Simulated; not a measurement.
# GaBi: gaps at several levels of theory

The task, for GaBi: read the levels at named points of the zone under several functionals.

Program: an electronic-structure code. Level of theory: DFT PBEsol, scalar-relativistic, plane waves, PAW. These are calculated values, not measurements.

That is the level of the relaxation; later steps name their own.

1 further run of the same task is left out (for a known fault of the program).

### Step 1. Starting point

The structure is cubic, space group F-43m (No. 216). The conventional cell has a = 6.365 Å, b = 6.365 Å, c = 6.365 Å, α = 90.00°, β = 90.00°, γ = 90.00°. Ga (site symmetry -43m) has 4 Bi at 2.76 Å as nearest neighbours. Bi (site symmetry -43m) is surrounded by 4 Ga at 2.76 Å.

Structure file:

```xyz
2
Lattice="0.0000 3.1827 3.1827 3.1827 0.0000 3.1827 3.1827 3.1827 0.0000" Properties=species:S:1:pos:R:3 pbc="T T T"
Ga    0.0000    0.0000    0.0000
Bi    1.5913    1.5913    1.5913
```

### Step 2. Quick check of gap, pressure and forces

input.yaml reads:

```yaml
crystal:
  lattice:
    - [0.0, 3.18266425, 3.18266425]
    - [3.18266425, 0.0, 3.18266425]
    - [3.18266425, 3.18266425, 0.0]
  atoms:
    - { symbol: Ga, position: [0.0, 0.0, 0.0] }
    - { symbol: Bi, position: [0.25, 0.25, 0.25] }
basis:
  ecutwfc: 420
kpoints:
  mp_grid: { grid: [6, 6, 6] }
hamiltonian:
  xc: pbesol
scf:
  occupations: { method: gaussian, width: 0.1 }
output:
  forces: true
  stress: true
  eigenvalues: true
```

Command:

```sh
> dft run input.yaml --threads 2 --pin off --max-ram 5120MiB --backend cpu --events-out ev --progress --plain --runs-dir out
```

Standard output (excerpt; [...] marks lines left out):

```text
Warning: RAYON_NUM_THREADS=2 ignored (pool sized by the plan → 2); use --threads N
[...]
Pseudopotentials: kind: paw
Pseudopotential: Ga, paw, valence charge 13, recommended cutoff 420 eV (normal), Ga.paw
Pseudopotential: Bi, paw, valence charge 15, recommended cutoff 420 eV (normal), Bi.paw
Functional definition: PBEsol
[...]
Crystal: 2 atoms, lattice volume = 64.477 Å³
Basis set: ecut = 420 eV, 1243 PW (Γ), exchange–correlation on 64×64×64 points (8 copies of the dense FFT grid, shifted against one another)
Bands: 18, of which v1, the nominal top of the filled ones, is band 14 counted from 1 (13 counted from 0)
Symmetry: 24 space group operations
Space group: F-43m (ITA 216), of the structure as read, at distance tolerance 4.0e-5 Å
k-points: 16 of 216 (time reversal used)
[...]
SCF iter   1: F=—  HF=-15985.061013 eV  |F-HF|=—  |Δ(HF+E_count)|=         —  Δρ=2.14e-3  dr2=4.88e-3  ethr=1.77e-3  ⟨swp⟩=5.5  Hψ=1461  notcnv=0
[...]
SCF iter   6: F=-15985.060035 eV  HF=-15985.060035 eV  |F-HF|=1.55e-8  |Δ(HF+E_count)|=   7.32e-7  Δρ=5.14e-6  dr2=8.84e-9  ethr=3.57e-10  ⟨swp⟩=7.2  Hψ=1449  notcnv=0
[...]
SCF converged after 6 iterations
Free energy (F): -15985.060035 eV
[...]
E sigma→0 (E₀):  -15985.057984 eV
Entropy (-TS):   -0.004102 eV (-2.051 meV/atom)
Fermi energy:    7.150480 eV
[...]
--- Forces (eV/Å), atoms counted from 1 ---
  atom   1  Ga     0.00000000    -0.00000000    -0.00000000
  atom   2  Bi    -0.00000000    -0.00000000    -0.00000000
[...]
--- Stress (GPa, compression-positive) ---
       -0.494982       0.000000       0.000000
        0.000000      -0.494982       0.000000
        0.000000       0.000000      -0.494982
  P = ⅓ Tr σ = -0.4950 GPa (-4.950 kbar)
--- Band table (eV; the first three rows and the last of 16) ---
  k-point 0: bands = ["-15.1795", "-15.1795", "-15.1795", "-15.1436", "-15.1436", "-7.6516", "-7.6516", "-7.6516", "-7.6145", "-7.6145", "-4.8105", "5.5485", "7.4682", "7.4682", "7.4682", "10.1266", "10.1266", "10.1266"]
[...]
```

Run time: 1.4 s. Hardware: 2 threads of Intel Xeon 6975P-C (Granite Rapids), shared host; peak memory 0.39 GiB.

Read-out: pressure -0.5 GPa, largest force 0.00 eV/Å, gap on this mesh none (metal). The gap decides the next run's mesh: 12×12×12 points.

### Step 3. Full relaxation

input.yaml, as its differences from that of step 2:

```diff
@@ -11,3 +11,3 @@
 kpoints:
-  mp_grid: { grid: [6, 6, 6] }
+  mp_grid: { grid: [12, 12, 12] }
 hamiltonian:
@@ -20 +20,10 @@
   eigenvalues: true
+  write_density: true
+  write_potential: true
+  elf: true
+  volumetric_format: npy
+relax:
+  adjacent_minimum: "off"
+  f_tol: 0.005
+  max_steps: 80
+  cell: { stress_tol: 0.05 }
```

Command:

```sh
> dft run input.yaml --threads 2 --pin off --max-ram 5120MiB --backend cpu --events-out ev --progress --plain --runs-dir out
```

Standard output:

```text
Warning: RAYON_NUM_THREADS=2 ignored (pool sized by the plan → 2); use --threads N
Engine: dft, x86_64-unknown-linux-gnu
[... 4 set-up lines as earlier in the session ...]
  exchange = pbesol_x
  correlation = pbesol_c
Crystal: 2 atoms, lattice volume = 64.477 Å³
Basis set: ecut = 420 eV, 1243 PW (Γ), exchange–correlation on 64×64×64 points (8 copies of the dense FFT grid, shifted against one another)
Bands: 18, of which v1, the nominal top of the filled ones, is band 14 counted from 1 (13 counted from 0)
[... 2 set-up lines as earlier in the session ...]
k-points: 72 of 1728 (time reversal used)
Non-local potential: Ga, projectors of the file, l = 0: 2, l = 1: 2, l = 2: 3, l = 3: 1
Non-local potential: Bi, projectors of the file, l = 0: 2, l = 1: 2, l = 2: 2, l = 3: 2
PAW form: soft (Blöchl's): semilocal exchange-correlation on the pseudo side does not see the compensation charge
PAW frozen core: Ga, regenerated for the run's functional, and the local potential with it (the file was generated under x = pbe(κ = 0.804, μ = 0.2195149727645171), c = pbe(β = 0.06672455060314922))
PAW frozen core: Bi, regenerated for the run's functional, and the local potential with it (the file was generated under x = pbe(κ = 0.804, μ = 0.2195149727645171), c = pbe(β = 0.06672455060314922))
PAW one-centre angular grid: Ga, 590 points (default); XC on 64 Gauss nodes
PAW one-centre angular grid: Bi, 590 points (default); XC on 64 Gauss nodes
Initial density: superposition of atomic densities (neutral atoms: chi_scale 0, normalization atom), corrected by the library's trained network
Initial wavefunctions: pseudopotential atomic-orbital guess
Functional: x = pbesol(κ = 0.804, μ = 0.12345679012345678), c = pbesol(β = 0.046)
SCF iter   1: F=—  HF=-15985.100262 eV  |F-HF|=—  |Δ(HF+E_count)|=         —  Δρ=2.35e-3  dr2=6.22e-3  ethr=1.77e-3  ⟨swp⟩=5.6  Hψ=6466  notcnv=0
preconditioner: auto → none  [insulator: Δε(μ)=0.118 eV  Ē_g=18.546 eV  σ=0.100 eV  W_gap=0.53  n_scr=14 (ndim 8)  ℏωp=24.5 eV  f_vac=0.110  D(μ)=0.21/eV (n_scr^D=0)  ε∞_Penn≈2.7]
SCF iter   2: F=—  HF=-15985.098646 eV  |F-HF|=—  |Δ(HF+E_count)|=   1.62e-3  Δρ=7.83e-4  dr2=6.59e-4  ethr=2.22e-5  ⟨swp⟩=2.1  Hψ=2532  notcnv=0
SCF iter   3: F=—  HF=-15985.098911 eV  |F-HF|=—  |Δ(HF+E_count)|=   2.65e-4  Δρ=3.91e-4  dr2=8.87e-5  ethr=2.35e-6  ⟨swp⟩=2.0  Hψ=1943  notcnv=0
SCF iter   4: F=—  HF=-15985.098947 eV  |F-HF|=—  |Δ(HF+E_count)|=   3.61e-5  Δρ=1.18e-4  dr2=1.14e-5  ethr=3.17e-7  ⟨swp⟩=2.0  Hψ=1945  notcnv=0
SCF iter   5: F=—  HF=-15985.098950 eV  |F-HF|=—  |Δ(HF+E_count)|=   2.97e-6  Δρ=3.69e-5  dr2=5.74e-7  ethr=4.09e-8  ⟨swp⟩=2.0  Hψ=1945  notcnv=0
SCF iter   6: F=-15985.098951 eV  HF=-15985.098951 eV  |F-HF|=1.90e-8  |Δ(HF+E_count)|=   8.37e-7  Δρ=5.49e-6  dr2=1.09e-8  ethr=3.57e-10  ⟨swp⟩=11.8  Hψ=10795  notcnv=0
SCF 1 converged in 6 iterations: F = -15985.098951 eV  dr2 = 1.09e-8
  Residual-converged pass: ⟨swp⟩=1.0  Hψ=1587  notcnv=0  max |occ|·‖R‖ = 7.1e-9 eV (tolerance 1.0e-8 eV)  dr2=1.09e-8  dr2_onsite=1.28e-9  max |Δocc| = 5.0e-10
relax step   1: F+E_penalty+E_count = -15985.09895128 eV  Δ(F+E_penalty+E_count) = +0.000e0 eV  max|allowed force component| = 1.203e-16 eV/Å  Δτ_max = 0.0000 Å  P = -0.630 GPa  Ω = 64.477 Å³  (6 SCF iters, dr2 threshold 1.00e-7 eV, accepted)
Crystal: 2 atoms, lattice volume = 63.070 Å³
Initial density: handed on by an earlier stage of this run
Initial wavefunctions: those handed on with the density
iter 1 solved again at ethr=1.08e-6 eV; its pass at ethr=3.10e-3 eV (dr2=3.01e-4 eV) is discarded
SCF iter   1: F=—  HF=-15985.100845 eV  |F-HF|=—  |Δ(HF+E_count)|=         —  Δρ=6.33e-4  dr2=3.19e-4  ethr=1.08e-6  ⟨swp⟩=2.9  Hψ=8654  notcnv=0
preconditioner: auto → Kerker (q_TF=auto, 2.383 Å⁻¹)  [metal: Δε(μ)=0.084 eV  Ē_g=18.691 eV  σ=0.100 eV  W_gap=0.42  n_scr=14 (ndim 8)  ℏωp=24.7 eV  f_vac=0.077  D(μ)=0.22/eV (n_scr^D=0)]
SCF iter   2: F=—  HF=-15985.100820 eV  |F-HF|=—  |Δ(HF+E_count)|=   2.45e-5  Δρ=4.15e-4  dr2=1.58e-4  ethr=1.08e-6  ⟨swp⟩=1.0  Hψ=1296  notcnv=0
SCF iter   3: F=—  HF=-15985.100814 eV  |F-HF|=—  |Δ(HF+E_count)|=   6.30e-6  Δρ=9.16e-5  dr2=1.40e-5  ethr=5.63e-7  ⟨swp⟩=1.0  Hψ=1311  notcnv=0
SCF iter   4: F=—  HF=-15985.100820 eV  |F-HF|=—  |Δ(HF+E_count)|=   5.42e-6  Δρ=4.08e-5  dr2=2.11e-6  ethr=5.00e-8  ⟨swp⟩=2.0  Hψ=1506  notcnv=0
SCF iter   5: F=-15985.100820 eV  HF=-15985.100821 eV  |F-HF|=1.90e-7  |Δ(HF+E_count)|=   1.14e-6  Δρ=1.77e-5  dr2=1.06e-7  ethr=7.14e-10  ⟨swp⟩=8.9  Hψ=10496  notcnv=0
SCF 2 converged in 5 iterations: F = -15985.100820 eV  dr2 = 1.06e-7
relax step   2: F+E_penalty+E_count = -15985.10082048 eV  Δ(F+E_penalty+E_count) = -1.869e-3 eV  max|allowed force component| = 7.864e-17 eV/Å  Δτ_max = 0.0000 Å  P = +0.274 GPa  Ω = 63.070 Å³  energy of the carried Pulay correction = +2.215e-4 eV  (5 SCF iters, dr2 threshold 2.00e-7 eV, accepted)
Crystal: 2 atoms, lattice volume = 63.489 Å³
iter 1 solved again at ethr=1.09e-7 eV; its pass at ethr=3.10e-3 eV (dr2=3.04e-5 eV) is discarded
SCF iter   1: F=—  HF=-15985.101102 eV  |F-HF|=—  |Δ(HF+E_count)|=         —  Δρ=1.93e-4  dr2=2.95e-5  ethr=1.09e-7  ⟨swp⟩=3.0  Hψ=7584  notcnv=0
preconditioner: auto → Kerker (q_TF=auto, 2.380 Å⁻¹)  [metal: Δε(μ)=0.091 eV  Ē_g=18.667 eV  σ=0.100 eV  W_gap=0.45  n_scr=14 (ndim 8)  ℏωp=24.7 eV  f_vac=0.086  D(μ)=0.22/eV (n_scr^D=0)]
SCF iter   2: F=—  HF=-15985.101100 eV  |F-HF|=—  |Δ(HF+E_count)|=   1.35e-6  Δρ=1.27e-4  dr2=1.44e-5  ethr=1.05e-7  ⟨swp⟩=1.0  Hψ=1296  notcnv=0
SCF iter   3: F=—  HF=-15985.101100 eV  |F-HF|=—  |Δ(HF+E_count)|=   3.23e-7  Δρ=4.44e-5  dr2=1.99e-6  ethr=5.15e-8  ⟨swp⟩=2.3  Hψ=1980  notcnv=0
SCF iter   4: F=—  HF=-15985.101100 eV  |F-HF|=—  |Δ(HF+E_count)|=   2.83e-7  Δρ=2.16e-5  dr2=6.77e-7  ethr=7.09e-9  ⟨swp⟩=2.0  Hψ=1871  notcnv=0
SCF iter   5: F=-15985.101100 eV  HF=-15985.101100 eV  |F-HF|=3.75e-8  |Δ(HF+E_count)|=   2.95e-7  Δρ=8.44e-6  dr2=9.24e-8  ethr=6.70e-10  ⟨swp⟩=7.5  Hψ=8621  notcnv=0
SCF 3 converged in 5 iterations: F = -15985.101100 eV  dr2 = 9.24e-8
relax step   3: F+E_penalty+E_count = -15985.10110006 eV  Δ(F+E_penalty+E_count) = -2.796e-4 eV  max|allowed force component| = 5.089e-17 eV/Å  Δτ_max = 0.0000 Å  P = -0.008 GPa  Ω = 63.489 Å³  energy of the carried Pulay correction = +1.549e-4 eV  (5 SCF iters, dr2 threshold 1.88e-7 eV, accepted)
Basis set: ecut = 420 eV, 1243 PW (Γ), exchange–correlation on 60×60×60 points (8 copies of the dense FFT grid, shifted against one another)
Initial wavefunctions: pseudopotential atomic-orbital guess (no wavefunctions were taken with the density)
iter 1 solved again at ethr=1.07e-7 eV; its pass at ethr=3.10e-3 eV (dr2=3.00e-5 eV) is discarded
SCF iter   1: F=—  HF=-15985.100950 eV  |F-HF|=—  |Δ(HF+E_count)|=         —  Δρ=1.74e-5  dr2=1.21e-7  ethr=1.07e-7  ⟨swp⟩=3.5  Hψ=10018  notcnv=0
preconditioner: auto → Kerker (q_TF=auto, 2.380 Å⁻¹)  [metal: Δε(μ)=0.092 eV  Ē_g=18.667 eV  σ=0.100 eV  W_gap=0.45  n_scr=14 (ndim 8)  ℏωp=24.7 eV  f_vac=0.084  D(μ)=0.22/eV (n_scr^D=0)]
SCF iter   2: F=—  HF=-15985.100942 eV  |F-HF|=—  |Δ(HF+E_count)|=   8.10e-6  Δρ=1.39e-5  dr2=1.04e-7  ethr=4.33e-10  ⟨swp⟩=2.1  Hψ=2035  notcnv=0
SCF iter   3: F=—  HF=-15985.100942 eV  |F-HF|=—  |Δ(HF+E_count)|=   1.36e-8  Δρ=5.79e-6  dr2=3.47e-8  ethr=3.70e-10  ⟨swp⟩=2.0  Hψ=1689  notcnv=0
SCF iter   4: F=—  HF=-15985.100942 eV  |F-HF|=—  |Δ(HF+E_count)|=   1.12e-8  Δρ=2.12e-6  dr2=6.23e-9  ethr=1.24e-10  ⟨swp⟩=2.1  Hψ=1927  notcnv=0
SCF iter   5: F=—  HF=-15985.100942 eV  |F-HF|=—  |Δ(HF+E_count)|=   4.29e-9  Δρ=6.52e-7  dr2=5.63e-10  ethr=2.22e-11  ⟨swp⟩=2.4  Hψ=1729  notcnv=0
SCF iter   6: F=—  HF=-15985.100942 eV  |F-HF|=—  |Δ(HF+E_count)|=  3.38e-10  Δρ=2.25e-7  dr2=2.40e-11  ethr=2.01e-12  ⟨swp⟩=3.0  Hψ=1965  notcnv=0
SCF iter   7: F=-15985.100942 eV  HF=-15985.100942 eV  |F-HF|=3.64e-12  |Δ(HF+E_count)|=  1.46e-11  Δρ=4.99e-8  dr2=1.58e-12  ethr=1.00e-12  ⟨swp⟩=6.5  Hψ=5876  notcnv=0
SCF 4 converged in 7 iterations: F = -15985.100942 eV  dr2 = 1.58e-12
relax step   4: F+E_penalty+E_count = -15985.10094238 eV  Δ(F+E_penalty+E_count) = +1.577e-4 eV  max|allowed force component| = 6.014e-17 eV/Å  Δτ_max = 0.0000 Å  P = -0.007 GPa  Ω = 63.489 Å³  stress off target by 6.60e-3 GPa  SCF on the basis re-selected at this cell (its energy is not comparable with the rows above)  (7 SCF iters)
basis re-selected at this cell: Δ(F+E_penalty+E_count) = +1.577e-4 eV, ΔP = +0.001 GPa vs the last step (what re-selecting the basis moved, of the pressure what is left beyond the Pulay correction that the steps carried, after the strain that the cell walked since its last selection, with what the two solves' SCF thresholds leave and, on support functions, any second-order correction that the steps lacked; it is no measure of the basis error at this ecutwfc). The dense FFT grid was sized anew with the basis: this SCF ran on 30×30×30 points, the steps before it on 32×32×32, so part of this shift can come from that change (see relax.cell in the input reference). This SCF's stress stands 6.60e-3 GPa from its target on what of the cell is left free (relax.cell.stress_tol is 5.00e-2 GPa) and its largest allowed force component is 6.01e-17 eV/Å (relax.f_tol is 5.00e-3 eV/Å): within both
SCF converged after 7 iterations
Free energy (F): -15985.100942 eV
Harris-Foulkes:  -15985.100942 eV  (|F-HF|=3.64e-12)
Internal energy: -15985.099846 eV  (E = F + TS)
E sigma→0 (E₀):  -15985.100394 eV
Entropy (-TS):   -0.001096 eV (-0.548 meV/atom)
Fermi energy:    7.516804 eV
--- Per-component energies (eV) ---
  E_band       = -206.042019
  E_kinetic    = 418.701472
  E_local      = -3896.728325  (includes V_loc(G=0)·N_el)
  E_nonlocal   = 985.050871
  E_hartree    = 1592.040896
  E_xc         = -217.791134
  E_vxc        = -201.017755  (∫ρ·V_xc dr)
  E_paw        = -12457.949011  (= ΣΔE_a)
  E_vpaw       = -696.129478  (= ΣTr[D̂ρ^β])
  E_aug_tail   = -0.000576  (compensation charges beyond the density's cutoff)
  E_ewald      = -2409.376769
  E_core_change = 0.952730  (= ΣΔE_core)
  E_smearing   = -0.001096  (= −TS)
  E_closure    = 0.000000  (closes the sum)
  Σ components = -15985.100942   (vs F -15985.100942, Δ=0.00e0)
--- Forces (eV/Å), atoms counted from 1 ---
  atom   1  Ga     0.00000000     0.00000000     0.00000000
  atom   2  Bi    -0.00000000    -0.00000000     0.00000000
  max |Σ_I F_I| component: 4.63e-17 eV/Å
--- Stress (GPa, compression-positive) ---
       -0.006600       0.000000       0.000000
        0.000000      -0.006600       0.000000
        0.000000       0.000000      -0.006600
  P = ⅓ Tr σ = -0.0066 GPa (-0.066 kbar)
--- Band table (eV; the first three rows and the last of 72) ---
  k-point 0: bands = ["-15.0236", "-15.0236", "-15.0236", "-14.9853", "-14.9853", "-7.4867", "-7.4867", "-7.4867", "-7.4476", "-7.4476", "-4.7154", "5.8219", "7.6589", "7.6589", "7.6589", "10.3210", "10.3210", "10.3210"]
  k-point 1: bands = ["-15.0235", "-15.0230", "-15.0230", "-14.9852", "-14.9852", "-7.4898", "-7.4860", "-7.4860", "-7.4478", "-7.4478", "-4.6559", "5.2601", "7.5386", "7.5386", "7.8538", "10.4477", "10.4807", "10.4807"]
  k-point 2: bands = ["-15.0234", "-15.0217", "-15.0217", "-14.9849", "-14.9849", "-7.4979", "-7.4841", "-7.4841", "-7.4482", "-7.4482", "-4.4840", "4.2001", "7.2657", "7.2657", "7.8700", "10.8344", "10.8344", "11.0773"]
  k-point 71: bands = ["-15.0230", "-15.0182", "-15.0083", "-14.9867", "-14.9797", "-7.5442", "-7.4700", "-7.4681", "-7.4522", "-7.4508", "-3.0230", "1.0472", "4.4228", "4.6698", "11.0212", "11.1508", "11.8592", "12.1947"]
--- Relaxed structure (3 steps of the walk, 3 accepted, 1 SCFs on fresh bases) ---
  F+E_penalty+E_count = -15985.10094238 eV   max|allowed force component| = 6.014e-17 eV/Å   (the final SCF, on the basis selected at the relaxed cell)
  cell:  # Å, volume = 63.4894 Å³
    - [4.840603431250809e-34, 3.166336930632507, 3.166336930632507]
    - [3.166336930632507, 1.090409615039656e-32, 3.166336930632507]
    - [3.166336930632507, 3.166336930632507, 8.738563036415935e-33]
  atoms:
    - { symbol: Ga, position: [-1.475007688745015e-33, 1.565777392667785e-33, 1.5002214953902288e-33] }
    - { symbol: Bi, position: [0.24999999999999997, 0.24999999999999997, 0.24999999999999997] }
```

It took 16 s on 2 threads of Intel Xeon 6975P-C (Granite Rapids), shared host; peak memory 0.5 GiB.

Step by step:

| step | energy from step 1 (eV/cell) | largest force component (eV/Å) | pressure (GPa) | volume (Å³) |
| --- | --- | --- | --- | --- |
| 1 | 0.0000 | 0.0000 | -0.63 | 64.48 |
| 2 | -0.0019 | 0.0000 | 0.27 | 63.07 |
| 3 | -0.0021 | 0.0000 | -0.01 | 63.49 |
| 4 | -0.0020 | 0.0000 | -0.01 | 63.49 |

Step 1 is the start. Step 4 repeats the geometry before it on a plane-wave basis chosen anew for that cell, so its energy need not be comparable with the rows above.

Lengths and angles in the start's conventional setting:

|  | before | after | change |
| --- | --- | --- | --- |
| a (Å) | 6.365 | 6.333 | -0.5 % |
| b (Å) | 6.365 | 6.333 | -0.5 % |
| c (Å) | 6.365 | 6.333 | -0.5 % |
| volume (Å³/atom) | 32.24 | 31.74 | -1.5 % |
| shortest distance (Å) | 2.756 | 2.742 | -0.5 % |
| space group (0.01 Å) | F-43m | F-43m | same |

Forces and stress were held to the start's 24 operations: a distortion of lower symmetry was not tested.

The maps below are laid out on this run's own conventional cell (a, b, c = 6.333, 6.333, 6.333 Å).

Density in a lattice plane of the grid's cell (edges 6.33 and 6.33 Å, at 0.000 of the third edge), which holds Ga.

Ten even steps from '0' (0.01 e/Å³) to '9' (52.22 e/Å³):
```
310000000000000000000001
000000000000000000000000
000000000000000000000000
000000000000000000000000
000000000000000000000000
000000000000000000000000
000000000000000000000000
000000000000000000000000
000000000001310000000000
000000000004940000000000
000000000001310000000000
000000000000000000000000
000000000000000000000000
000000000000000000000000
000000000000000000000000
000000000000000000000000
000000000000000000000000
000000000000000000000000
310000000000000000000001
940000000000000000000004
```
Columns run along the first of these edges and rows up along the second, over one cell in 24 and 20 even steps from the bottom left corner. Atoms in the plane (fractional): Ga at (0.00, 0.00), Ga at (0.50, 0.50).

ELF in the same plane.

Values, 12 rows by 12 columns:
```
0.12 0.25 0.36 0.31 0.14 0.05 0.03 0.05 0.14 0.31 0.36 0.25
0.30 0.36 0.45 0.36 0.26 0.14 0.08 0.14 0.26 0.36 0.45 0.36
0.27 0.31 0.36 0.38 0.36 0.31 0.27 0.31 0.36 0.38 0.36 0.31
0.08 0.14 0.26 0.36 0.45 0.36 0.30 0.36 0.45 0.36 0.26 0.14
0.03 0.05 0.14 0.31 0.36 0.25 0.12 0.25 0.36 0.31 0.14 0.05
0.01 0.03 0.08 0.27 0.30 0.12 0.55 0.12 0.30 0.27 0.08 0.03
0.03 0.05 0.14 0.31 0.36 0.25 0.12 0.25 0.36 0.31 0.14 0.05
0.08 0.14 0.26 0.36 0.45 0.36 0.30 0.36 0.45 0.36 0.26 0.14
0.27 0.31 0.36 0.38 0.36 0.31 0.27 0.31 0.36 0.38 0.36 0.31
0.30 0.36 0.45 0.36 0.26 0.14 0.08 0.14 0.26 0.36 0.45 0.36
0.12 0.25 0.36 0.31 0.14 0.05 0.03 0.05 0.14 0.31 0.36 0.25
0.55 0.12 0.30 0.27 0.08 0.03 0.01 0.03 0.08 0.27 0.30 0.12
```
Columns run along the first of these edges and rows up along the second, over one cell in 12 and 12 even steps from the bottom left corner. Atoms in the plane (fractional): Ga at (0.00, 0.00), Ga at (0.50, 0.50).

Both are smooth fields of the valence electrons: close to the nuclei they are not physical.

Maxima of ELF outside the ion cores: 0.59 on the Ga–Bi line, 1.4 Å from Ga.

(Continued in part 2 of 2.)
